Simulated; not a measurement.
# Every step of a relaxation of HfAu$_{2}$

DFT, PBE, all-electron LAPW, non-relativistic; a Γ-centred 14×14×14 k mesh, Fermi–Dirac smearing of 0.05 eV, no spin polarisation. The run relaxes cell and atoms at a target pressure of 0 GPa.

Command: `dft run input.yaml --threads 2 --pin off --max-ram 6144MiB --backend cpu --events-out ev --progress --plain --runs-dir out` It took 14 min on 2 threads of Arm Neoverse V2 (shared host), peak memory 2.4 GiB.

LAPW: all electrons, basis error target 0.5 meV/atom; forces are relaxed below 0.005 eV/Å.

Each step lists its free energy a cell above the last geometry, the pressure, the cell vectors (Å), and Cartesian positions (Å) with forces (eV/Å).

The first step:

```
step 1  dF = 556.67 meV  P = 21.8 GPa
  cell -1.7894 1.7894 4.3937  1.7894 -1.7894 4.3937  1.7894 1.7894 -4.3937
  Hf 0.0000 0.0000 0.0000   0.0000 0.0000 0.0000
  Au 0.0000 0.0000 5.8628   0.0000 0.0000 0.3665
  Au 0.0000 0.0000 2.9246   0.0000 0.0000 -0.3665
```

Where does the relaxation end, and by which steps?

After 6 geometries, with conventional a, b, c = 3.713, 3.713, 9.473 Å, at 21.764 Å³/atom (+16.02 % against the start) in space group I4/mmm, with a shortest distance of 3.037 Å. The further steps:
```
step 2  dF = 26.53 meV  P = 3.14 GPa
  cell -1.8556 1.8556 4.6073  1.8556 -1.8556 4.6073  1.8556 1.8556 -4.6073
  Hf 0.0000 0.0000 0.0000   0.0000 0.0000 0.0000
  Au 0.0000 0.0000 6.1748   0.0000 0.0000 -0.0720
  Au 0.0000 0.0000 3.0398   0.0000 0.0000 0.0720
step 3  dF = 4.54 meV  P = 0.82 GPa
  cell -1.8623 1.8623 4.6711  1.8623 -1.8623 4.6711  1.8623 1.8623 -4.6711
  Hf 0.0000 0.0000 0.0000   0.0000 0.0000 0.0000
  Au 0.0000 0.0000 6.2583   0.0000 0.0000 -0.0469
  Au 0.0000 0.0000 3.0839   0.0000 0.0000 0.0469
step 4  dF = 0.37 meV  P = -0.27 GPa
  cell -1.8611 1.8611 4.7261  1.8611 -1.8611 4.7261  1.8611 1.8611 -4.7261
  Hf 0.0000 0.0000 0.0000   0.0000 0.0000 0.0000
  Au 0.0000 0.0000 6.3282   0.0000 0.0000 -0.0069
  Au 0.0000 0.0000 3.1240   0.0000 0.0000 0.0069
step 5  dF = 0.02 meV  P = 0.06 GPa
  cell -1.8556 1.8556 4.7375  1.8556 -1.8556 4.7375  1.8556 1.8556 -4.7375
  Hf 0.0000 0.0000 0.0000   0.0000 0.0000 0.0000
  Au 0.0000 0.0000 6.3444   0.0000 0.0000 -0.0099
  Au 0.0000 0.0000 3.1305   0.0000 0.0000 0.0099
step 6  dF = 0.00 meV  P = 0.00 GPa
  cell -1.8564 1.8564 4.7364  1.8564 -1.8564 4.7364  1.8564 1.8564 -4.7364
  Hf 0.0000 0.0000 0.0000   0.0000 0.0000 0.0000
  Au 0.0000 0.0000 6.3415   0.0000 0.0000 0.0022
  Au 0.0000 0.0000 3.1312   0.0000 0.0000 -0.0022
step 7  dF = -0.01 meV  P = 0.00 GPa  (same geometry on a basis chosen anew; earlier energies don't compare to the last digit)
  cell -1.8564 1.8564 4.7364  1.8564 -1.8564 4.7364  1.8564 1.8564 -4.7364
  Hf 0.0000 0.0000 0.0000   0.0000 0.0000 0.0000
  Au 0.0000 0.0000 6.3415   0.0000 0.0000 0.0022
  Au 0.0000 0.0000 3.1312   0.0000 0.0000 -0.0022
```
